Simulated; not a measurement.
# ZrB (Pmm2): notebook

Runs on ZrB. Level: PBE. Tasks: single point.

Program: an electronic-structure code. These are calculated values, not measurements. Logs are shortened: lines on timing, memory, paths and dates and some standing lists are left out, and cuts for length are marked.

## 1. Starting point

The structure is orthorhombic, space group Pmm2 (No. 25). The conventional cell has a = 3.306 Å, b = 3.355 Å, c = 2.943 Å, α = 90.00°, β = 90.00°, γ = 90.00°. Zr (site symmetry mm2) is surrounded by 8 B at 2.60 to 2.99 Å and 2 Zr at 2.94 Å. B (site symmetry mm2) has 8 Zr at 2.60 to 2.99 Å and 2 B at 2.94 Å as nearest neighbours.

The cell was built by a generator and needn't be a form met in nature.

## 2. Single point, PBE

File input.yaml:

```yaml
crystal:
  lattice:
    - [3.30628789, 0.0, 0.0]
    - [0.0, 3.35484189, 0.0]
    - [0.0, 0.0, 2.94334259]
  atoms:
    - { symbol: Zr, position: [0.0, 0.5, 0.14302014] }
    - { symbol: B, position: [0.5, 0.0, 0.76846692] }
hamiltonian:
  xc: pbe
  pseudopotentials: { kind: paw }
kpoints:
  mp_grid: { grid: [8, 8, 9] }
scf:
  occupations: { method: gaussian, width: 0.013 }
output:
  forces: true
  stress: true
  eigenvalues: true
```

Potentials or basis: built-in PAW.

Run with:

```console
$ dft run input.yaml --threads 2 --pin off --max-ram 5632MiB --backend cpu --events-out ev --progress --plain --runs-dir out
```

The program printed:

```text
Warning: RAYON_NUM_THREADS=2 ignored (pool sized by the plan → 2); use --threads N
Engine: dft, x86_64-unknown-linux-gnu
Pseudopotentials: kind: paw
Pseudopotential: Zr, paw, valence charge 12, recommended cutoff 420 eV (normal), Zr.paw
Pseudopotential: B, paw, valence charge 3, recommended cutoff 420 eV (normal), B.paw
Functional definition: PBE
  parameter kappa = 0.804
  parameter beta = 0.06672455060314922
  exchange = pbe_x(kappa = kappa, mu = beta*pi^2/3)
  correlation = pbe_c(beta = beta)
Crystal: 2 atoms, lattice volume = 32.648 Å³
Basis set: ecut = 420 eV, 657 PW (Γ), exchange–correlation on 48×48×40 points (8 copies of the dense FFT grid, shifted against one another)
Bands: 12, of which v1, the nominal top of the filled ones, is band 8 counted from 1 (7 counted from 0)
Symmetry: 4 space group operations
Space group: Pmm2 (ITA 25), of the structure as read, at distance tolerance 3.2e-5 Å
k-points: 125 of 576 (time reversal used)
Non-local potential: Zr, projectors of the file, l = 0: 3, l = 1: 2, l = 2: 2, l = 3: 2
Non-local potential: B, projectors of the file, l = 0: 2, l = 1: 2, l = 2: 1
PAW form: soft (Blöchl's): semilocal exchange-correlation on the pseudo side does not see the compensation charge
PAW one-centre angular grid: Zr, 590 points (default); XC on 64 Gauss nodes
PAW one-centre angular grid: B, 110 points (default); XC on 64 Gauss nodes
Initial density: superposition of atomic densities (neutral atoms: chi_scale 0, normalization atom), corrected by the library's trained network
Initial wavefunctions: pseudopotential atomic-orbital guess
Functional: x = pbe(κ = 0.804, μ = 0.2195149727645171), c = pbe(β = 0.06672455060314922)
SCF iter   1: F=—  HF=-4339.253195 eV  |F-HF|=—  |Δ(HF+E_count)|=         —  Δρ=6.74e-3  dr2=1.27e-2  ethr=1.77e-3  ⟨swp⟩=5.5  Hψ=7681  notcnv=0
preconditioner: auto → none  [metal: Δε(μ)=0.006 eV  Ē_g=6.197 eV  σ=0.013 eV  W_gap=0.25  n_scr=6 (ndim 8)  ℏωp=17.2 eV  f_vac=0.000  D(μ)=2.54/eV (n_scr^D=28)  sad-step TF]
SCF iter   2: F=—  HF=-4339.251928 eV  |F-HF|=—  |Δ(HF+E_count)|=   1.27e-3  Δρ=4.18e-3  dr2=5.49e-3  ethr=8.49e-5  ⟨swp⟩=1.4  Hψ=2556  notcnv=0
SCF iter   3: F=—  HF=-4339.251284 eV  |F-HF|=—  |Δ(HF+E_count)|=   6.44e-4  Δρ=6.07e-4  dr2=6.70e-5  ethr=3.66e-5  ⟨swp⟩=2.8  Hψ=2719  notcnv=0  defer=43
SCF iter   4: F=—  HF=-4339.251280 eV  |F-HF|=—  |Δ(HF+E_count)|=   4.36e-6  Δρ=1.34e-4  dr2=3.85e-6  ethr=4.46e-7  ⟨swp⟩=2.1  Hψ=2240  notcnv=0  defer=50
SCF iter   5: F=—  HF=-4339.251281 eV  |F-HF|=—  |Δ(HF+E_count)|=   9.86e-7  Δρ=3.57e-5  dr2=3.64e-7  ethr=2.57e-8  ⟨swp⟩=2.5  Hψ=2181  notcnv=0  defer=50
SCF iter   6: F=-4339.251281 eV  HF=-4339.251281 eV  |F-HF|=1.19e-8  |Δ(HF+E_count)|=   1.90e-8  Δρ=9.64e-6  dr2=2.53e-8  ethr=6.67e-10  ⟨swp⟩=5.7  Hψ=6191  notcnv=0
SCF 1 converged in 6 iterations: F = -4339.251281 eV  dr2 = 2.53e-8
SCF converged after 6 iterations
Free energy (F): -4339.251281 eV
Harris-Foulkes:  -4339.251281 eV  (|F-HF|=1.19e-8)
Internal energy: -4339.251043 eV  (E = F + TS)
E sigma→0 (E₀):  -4339.251162 eV
Entropy (-TS):   -0.000237 eV (-0.119 meV/atom)
Fermi energy:    11.811945 eV
--- Per-component energies (eV) ---
  E_band       = -103.089990
  E_kinetic    = 372.191502
  E_local      = -697.204046  (includes V_loc(G=0)·N_el)
  E_nonlocal   = 92.128734
  E_hartree    = 218.947845
  E_xc         = -191.052050
  E_vxc        = -225.495800  (∫ρ·V_xc dr)
  E_paw        = -3032.198922  (= ΣΔE_a)
  E_vpaw       = -82.603892  (= ΣTr[D̂ρ^β])
  E_aug_tail   = 0.000022  (compensation charges beyond the density's cutoff)
  E_ewald      = -1102.064129
  E_smearing   = -0.000237  (= −TS)
  E_closure    = -0.000000  (closes the sum)
  Σ components = -4339.251281   (vs F -4339.251281, Δ=0.00e0)
--- Forces (eV/Å), atoms counted from 1 ---
  atom   1  Zr     0.00000000    -0.00000000     0.20442677
  atom   2  B      0.00000000    -0.00000000    -0.20444414
  max |Σ_I F_I| component: 1.74e-5 eV/Å
--- Stress (GPa, compression-positive) ---
      -15.898747       0.000000      -0.000000
        0.000000     -15.334995       0.000000
       -0.000000       0.000000     -17.558299
  P = ⅓ Tr σ = -16.2640 GPa (-162.640 kbar)
--- Band table (eV; the first three rows and the last of 125) ---
  k-point 0: bands = ["-37.0083", "-14.8831", "-14.8687", "-14.4599", "2.9687", "10.1099", "10.4500", "13.2548", "13.4526", "15.0062", "16.3376", "16.3778"]
  k-point 1: bands = ["-36.9941", "-14.8694", "-14.8553", "-14.5938", "3.1902", "10.3217", "10.5709", "12.9679", "13.1687", "15.0684", "15.6534", "16.5106"]
  k-point 2: bands = ["-36.9578", "-14.9215", "-14.8346", "-14.8211", "3.8146", "10.3528", "10.9034", "12.3067", "12.5111", "15.1778", "15.2319", "16.9027"]
  k-point 124: bands = ["-36.8309", "-15.3852", "-15.0889", "-15.0485", "7.3110", "8.2967", "8.3327", "9.7801", "16.7013", "16.7438", "16.9583", "17.4057"]
```

It took 4.2 s on 2 threads of Intel Xeon at 2.50GHz (Skylake/Cascade Lake), shared host; peak memory 0.38 GiB.

What came out:

* Free energy: -4339.2513 eV
* Pressure: -16.3 GPa
* Largest force: 0.204 eV/Å
* Band gap on the k mesh: none (metal or under the smearing width)

Forces on the atoms (eV/Å):
```
Zr   0.000  0.000  0.204
B    0.000  0.000 -0.204
```

Levels at points of the mesh, in eV from the Fermi level:
```
             k point  band 4  band 5  band 6  band 7  band 8  band 9  band 10  band 11  band 12
  (0.00, 0.00, 0.00)  -26.27   -8.84   -1.70   -1.36    1.44    1.64     3.19     4.53     4.57
 (0.00, -0.50, 0.00)  -26.24   -6.37   -4.67   -0.91   -0.91    1.81     4.24     4.63     5.69
 (-0.50, 0.00, 0.00)  -26.24   -6.28   -4.64   -1.12   -0.87    1.81     4.53     4.58     5.67
(-0.50, -0.50, 0.00)  -26.21   -6.85   -1.75   -1.68   -1.13    3.16     3.23     3.95     4.83
```

Caveat: so large a pressure means that the cell lies far from this level's equilibrium, or that cutoff or potentials fall short.

## 3. Single point, PBE

Edit input.yaml of step 2 so:

```diff
@@ -14,3 +14,3 @@
 scf:
-  occupations: { method: gaussian, width: 0.013 }
+  occupations: { method: gaussian, width: 0.014 }
 output:
```

Potentials or basis: built-in PAW.

Run with:

```console
$ dft run input.yaml --threads 2 --pin off --max-ram 5632MiB --backend cpu --events-out ev --progress --plain --runs-dir out
```

It took 4.5 s on 2 threads of Intel Xeon at 2.50GHz (Skylake/Cascade Lake), shared host; peak memory 0.38 GiB.

The run converged. Its results:

* Free energy: -4339.2513 eV
* Pressure: -16.3 GPa
* Largest force: 0.205 eV/Å
* Band gap on the k mesh: none (metal or under the smearing width)

Forces on the atoms (eV/Å):
```
Zr   0.000  0.000  0.205
B    0.000  0.000 -0.205
```

Stress tensor (GPa, compression positive):
```
-15.91   0.00   0.00
  0.00 -15.33   0.00
  0.00   0.00 -17.55
```

Levels at points of the mesh, in eV from the Fermi level:
```
             k point  band 6  band 7  band 8  band 9  band 10  band 11
  (0.00, 0.00, 0.00)   -1.70   -1.36    1.44    1.64     3.19     4.53
 (0.00, -0.50, 0.00)   -4.67   -0.91   -0.91    1.81     4.24     4.63
 (-0.50, 0.00, 0.00)   -4.64   -1.12   -0.87    1.81     4.53     4.58
(-0.50, -0.50, 0.00)   -1.75   -1.68   -1.13    3.16     3.23     3.95
```

Caveat: so large a pressure means that the cell lies far from this level's equilibrium, or that cutoff or potentials fall short.

## 4. Single point, PBE

Edit input.yaml of step 3 so:

```diff
@@ -14,3 +14,3 @@
 scf:
-  occupations: { method: gaussian, width: 0.014 }
+  occupations: { method: gaussian, width: 0.015 }
 output:
```

Run with:

```console
$ dft run input.yaml --threads 2 --pin off --max-ram 5632MiB --backend cpu --events-out ev --progress --plain --runs-dir out
```

Wall time 4.2 s (2 threads of Intel Xeon at 2.50GHz (Skylake/Cascade Lake), shared host); peak memory 0.38 GiB.

Results (log left out):

* Free energy: -4339.2513 eV
* Pressure: -16.3 GPa
* Largest force: 0.205 eV/Å
* Band gap on the k mesh: none (metal or under the smearing width)

Forces on the atoms (eV/Å):
```
Zr   0.000  0.000  0.205
B    0.000  0.000 -0.205
```

Stress tensor (GPa, compression positive):
```
-15.92   0.00   0.00
  0.00 -15.32   0.00
  0.00   0.00 -17.53
```

Levels at points of the mesh, in eV from the Fermi level:
```
             k point  band 5  band 6  band 7  band 8  band 9  band 10  band 11  band 12
  (0.00, 0.00, 0.00)   -8.84   -1.70   -1.36    1.44    1.64     3.19     4.53     4.57
 (0.00, -0.50, 0.00)   -6.37   -4.67   -0.91   -0.91    1.81     4.24     4.63     5.69
 (-0.50, 0.00, 0.00)   -6.28   -4.64   -1.12   -0.87    1.81     4.53     4.58     5.67
(-0.50, -0.50, 0.00)   -6.84   -1.75   -1.68   -1.12    3.16     3.23     3.95     4.83
```

Caveat: so large a pressure means that the cell lies far from this level's equilibrium, or that cutoff or potentials fall short.

## 5. Single point, PBE

Edit input.yaml of step 4 so:

```diff
@@ -14,3 +14,3 @@
 scf:
-  occupations: { method: gaussian, width: 0.015 }
+  occupations: { method: gaussian, width: 0.016 }
 output:
@@ -19 +19,5 @@
   eigenvalues: true
+  write_density: true
+  write_potential: true
+  elf: true
+  volumetric_format: npy
```

Potentials or basis: built-in PAW.

Run with:

```console
$ dft run input.yaml --threads 2 --pin off --max-ram 5632MiB --backend cpu --events-out ev --progress --plain --runs-dir out
```

The program printed:

```text
Warning: RAYON_NUM_THREADS=2 ignored (pool sized by the plan → 2); use --threads N
Engine: dft, x86_64-unknown-linux-gnu
Pseudopotentials: kind: paw
Pseudopotential: Zr, paw, valence charge 12, recommended cutoff 420 eV (normal), Zr.paw
Pseudopotential: B, paw, valence charge 3, recommended cutoff 420 eV (normal), B.paw
Functional definition: PBE
  parameter kappa = 0.804
  parameter beta = 0.06672455060314922
  exchange = pbe_x(kappa = kappa, mu = beta*pi^2/3)
  correlation = pbe_c(beta = beta)
Crystal: 2 atoms, lattice volume = 32.648 Å³
Basis set: ecut = 420 eV, 657 PW (Γ), exchange–correlation on 48×48×40 points (8 copies of the dense FFT grid, shifted against one another)
Bands: 12, of which v1, the nominal top of the filled ones, is band 8 counted from 1 (7 counted from 0)
Symmetry: 4 space group operations
Space group: Pmm2 (ITA 25), of the structure as read, at distance tolerance 3.2e-5 Å
k-points: 125 of 576 (time reversal used)
Non-local potential: Zr, projectors of the file, l = 0: 3, l = 1: 2, l = 2: 2, l = 3: 2
Non-local potential: B, projectors of the file, l = 0: 2, l = 1: 2, l = 2: 1
PAW form: soft (Blöchl's): semilocal exchange-correlation on the pseudo side does not see the compensation charge
PAW one-centre angular grid: Zr, 590 points (default); XC on 64 Gauss nodes
PAW one-centre angular grid: B, 110 points (default); XC on 64 Gauss nodes
Initial density: superposition of atomic densities (neutral atoms: chi_scale 0, normalization atom), corrected by the library's trained network
Initial wavefunctions: pseudopotential atomic-orbital guess
Functional: x = pbe(κ = 0.804, μ = 0.2195149727645171), c = pbe(β = 0.06672455060314922)
SCF iter   1: F=—  HF=-4339.253249 eV  |F-HF|=—  |Δ(HF+E_count)|=         —  Δρ=6.74e-3  dr2=1.27e-2  ethr=1.77e-3  ⟨swp⟩=5.5  Hψ=7681  notcnv=0
preconditioner: auto → none  [metal: Δε(μ)=0.006 eV  Ē_g=6.197 eV  σ=0.016 eV  W_gap=0.21  n_scr=6 (ndim 8)  ℏωp=17.2 eV  f_vac=0.000  D(μ)=2.42/eV (n_scr^D=26)  sad-step TF]
SCF iter   2: F=—  HF=-4339.251981 eV  |F-HF|=—  |Δ(HF+E_count)|=   1.27e-3  Δρ=4.17e-3  dr2=5.48e-3  ethr=8.48e-5  ⟨swp⟩=1.4  Hψ=2552  notcnv=0
SCF iter   3: F=—  HF=-4339.251344 eV  |F-HF|=—  |Δ(HF+E_count)|=   6.36e-4  Δρ=6.08e-4  dr2=6.80e-5  ethr=3.65e-5  ⟨swp⟩=2.8  Hψ=2724  notcnv=0  defer=41
SCF iter   4: F=—  HF=-4339.251339 eV  |F-HF|=—  |Δ(HF+E_count)|=   4.67e-6  Δρ=1.34e-4  dr2=3.94e-6  ethr=4.54e-7  ⟨swp⟩=2.1  Hψ=2242  notcnv=0  defer=48
SCF iter   5: F=—  HF=-4339.251340 eV  |F-HF|=—  |Δ(HF+E_count)|=   9.80e-7  Δρ=3.61e-5  dr2=3.75e-7  ethr=2.63e-8  ⟨swp⟩=2.5  Hψ=2183  notcnv=0  defer=48
SCF iter   6: F=-4339.251340 eV  HF=-4339.251340 eV  |F-HF|=1.25e-8  |Δ(HF+E_count)|=   2.15e-8  Δρ=9.81e-6  dr2=2.62e-8  ethr=6.67e-10  ⟨swp⟩=9.0  Hψ=8647  notcnv=0
SCF 1 converged in 6 iterations: F = -4339.251340 eV  dr2 = 2.62e-8
SCF converged after 6 iterations
Free energy (F): -4339.251340 eV
Harris-Foulkes:  -4339.251340 eV  (|F-HF|=1.25e-8)
Internal energy: -4339.250995 eV  (E = F + TS)
E sigma→0 (E₀):  -4339.251168 eV
Entropy (-TS):   -0.000345 eV (-0.173 meV/atom)
Fermi energy:    11.811226 eV
--- Per-component energies (eV) ---
  E_band       = -103.094406
  E_kinetic    = 372.189667
  E_local      = -697.198794  (includes V_loc(G=0)·N_el)
  E_nonlocal   = 92.129788
  E_hartree    = 218.943396
  E_xc         = -191.052281
  E_vxc        = -225.496033  (∫ρ·V_xc dr)
  E_paw        = -3032.198664  (= ΣΔE_a)
  E_vpaw       = -82.603557  (= ΣTr[D̂ρ^β])
  E_aug_tail   = 0.000022  (compensation charges beyond the density's cutoff)
  E_ewald      = -1102.064129
  E_smearing   = -0.000345  (= −TS)
  E_closure    = 0.000000  (closes the sum)
  Σ components = -4339.251340   (vs F -4339.251340, Δ=0.00e0)
--- Forces (eV/Å), atoms counted from 1 ---
  atom   1  Zr     0.00000000    -0.00000000     0.20548964
  atom   2  B      0.00000000    -0.00000000    -0.20550879
  max |Σ_I F_I| component: 1.91e-5 eV/Å
--- Stress (GPa, compression-positive) ---
      -15.933672       0.000000      -0.000000
        0.000000     -15.318647       0.000000
       -0.000000       0.000000     -17.520142
  P = ⅓ Tr σ = -16.2575 GPa (-162.575 kbar)
--- Band table (eV; the first three rows and the last of 125) ---
  k-point 0: bands = ["-37.0089", "-14.8837", "-14.8693", "-14.4604", "2.9688", "10.1096", "10.4497", "13.2551", "13.4528", "15.0058", "16.3379", "16.3774"]
  k-point 1: bands = ["-36.9947", "-14.8700", "-14.8559", "-14.5943", "3.1904", "10.3215", "10.5706", "12.9681", "13.1688", "15.0680", "15.6536", "16.5104"]
  k-point 2: bands = ["-36.9584", "-14.9220", "-14.8352", "-14.8217", "3.8148", "10.3528", "10.9031", "12.3067", "12.5111", "15.1778", "15.2315", "16.9025"]
  k-point 124: bands = ["-36.8315", "-15.3857", "-15.0895", "-15.0491", "7.3110", "8.2967", "8.3326", "9.7806", "16.7011", "16.7437", "16.9578", "17.4053"]
```

v_z.tsv:

```text
# z_ang	v_es[eV]	v_tot[eV]
# format = dft-planar-average/11
# xc	pbe
# density_cutoff_ev	1680
# datasets	Zr=:simpson_from_first_knot:soft	B=:simpson_from_first_knot:soft
# lattice	3.306287890	0.000000000	0.000000000
# lattice	0.000000000	3.354841890	0.000000000
# lattice	0.000000000	0.000000000	2.943342590
# sites	2
# site	40	0.000000000	1.677420945	0.420957269
# site	5	1.653143945	0.000000000	2.261861415
0.000000	4.314196e-1	-1.207713e1
0.147167	-1.189705e0	-1.393900e1
0.294334	-2.262364e0	-1.503582e1
0.441501	-2.457017e0	-1.503684e1
0.588669	-1.681794e0	-1.387201e1
0.735836	2.316184e-2	-1.161105e1
[... 12 lines left out ...]
2.649008	3.243405e0	-8.393775e0
2.796175	2.022754e0	-1.007790e1
```

Run time: 5.8 s. Hardware: 2 threads of Intel Xeon at 2.50GHz (Skylake/Cascade Lake), shared host; peak memory 0.39 GiB.

Results:

```yaml
Free_energy: -4339.2513 eV
Pressure: -16.3 GPa
Largest_force: 0.206 eV/Å
Band_gap_on_the_k_mesh: none (metal or under the smearing width)
```

Forces in eV/Å, atoms in the order of the input:
```
Zr   0.000  0.000  0.205
B    0.000  0.000 -0.206
```

Stress tensor (GPa, compression positive):
```
-15.93   0.00   0.00
  0.00 -15.32   0.00
  0.00   0.00 -17.52
```

Levels at points of the mesh, in eV from the Fermi level:
```tsv
k point	band 5	band 6	band 7	band 8	band 9	band 10	band 11	band 12
(0.00, 0.00, 0.00)	-8.84	-1.70	-1.36	1.44	1.64	3.19	4.53	4.57
(0.00, -0.50, 0.00)	-6.37	-4.67	-0.91	-0.91	1.81	4.24	4.63	5.69
(-0.50, 0.00, 0.00)	-6.28	-4.64	-1.12	-0.87	1.81	4.53	4.58	5.67
(-0.50, -0.50, 0.00)	-6.84	-1.75	-1.68	-1.12	3.16	3.23	3.95	4.83
```

Caveat: so large a pressure means that the cell lies far from this level's equilibrium, or that cutoff or potentials fall short.

## 6. Single point, PBE

Edit input.yaml of step 5 so:

```diff
@@ -14,3 +14,3 @@
 scf:
-  occupations: { method: gaussian, width: 0.016 }
+  occupations: { method: gaussian, width: 0.017 }
 output:
@@ -19,5 +19 @@
   eigenvalues: true
-  write_density: true
-  write_potential: true
-  elf: true
-  volumetric_format: npy
```

Potentials or basis: built-in PAW.

Run with:

```console
$ dft run input.yaml --threads 2 --pin off --max-ram 5632MiB --backend cpu --events-out ev --progress --plain --runs-dir out
```

Wall time 4.2 s (2 threads of Intel Xeon at 2.50GHz (Skylake/Cascade Lake), shared host); peak memory 0.38 GiB.

It converged, with:

- Free energy: -4339.2514 eV
- Pressure: -16.3 GPa
- Largest force: 0.206 eV/Å
- Band gap on the k mesh: none (metal or under the smearing width)

Forces in eV/Å, atoms in the order of the input:
```
Zr   0.000  0.000  0.206
B    0.000  0.000 -0.206
```

Stress tensor (GPa, compression positive):
```
-15.95   0.00   0.00
  0.00 -15.31   0.00
  0.00   0.00 -17.51
```

Levels at points of the mesh, in eV from the Fermi level:
```tsv
k point	band 6	band 7	band 8	band 9	band 10	band 11
(0.00, 0.00, 0.00)	-1.70	-1.36	1.44	1.64	3.19	4.53
(0.00, -0.50, 0.00)	-4.67	-0.91	-0.91	1.81	4.24	4.63
(-0.50, 0.00, 0.00)	-4.64	-1.12	-0.86	1.81	4.53	4.58
(-0.50, -0.50, 0.00)	-1.75	-1.68	-1.12	3.16	3.23	3.95
```

Caveat: so large a pressure means that the cell lies far from this level's equilibrium, or that cutoff or potentials fall short.

## 7. The runs side by side

| smearing | gap on the mesh (eV) | pressure (GPa) | largest force (eV/Å) |
| --- | --- | --- | --- |
| gaussian 0.013 eV | none | -16.3 | 0.20 |
| gaussian 0.014 eV | none | -16.3 | 0.20 |
| gaussian 0.015 eV | none | -16.3 | 0.21 |
| gaussian 0.016 eV | none | -16.3 | 0.21 |
| gaussian 0.017 eV | none | -16.3 | 0.21 |

Alike in all rows: task single point; level PBE; potentials or basis built-in PAW; no spin polarisation; cell as given; k mesh 8 × 8 × 9; cutoff (eV) 420.

Every run on the cell as given and a fine mesh finds a metal.

Caveats: so large a pressure means that the cell lies far from this level's equilibrium, or that cutoff or potentials fall short.

Total energies depend on the potentials used, so only differences within one code and one set of settings carry meaning.
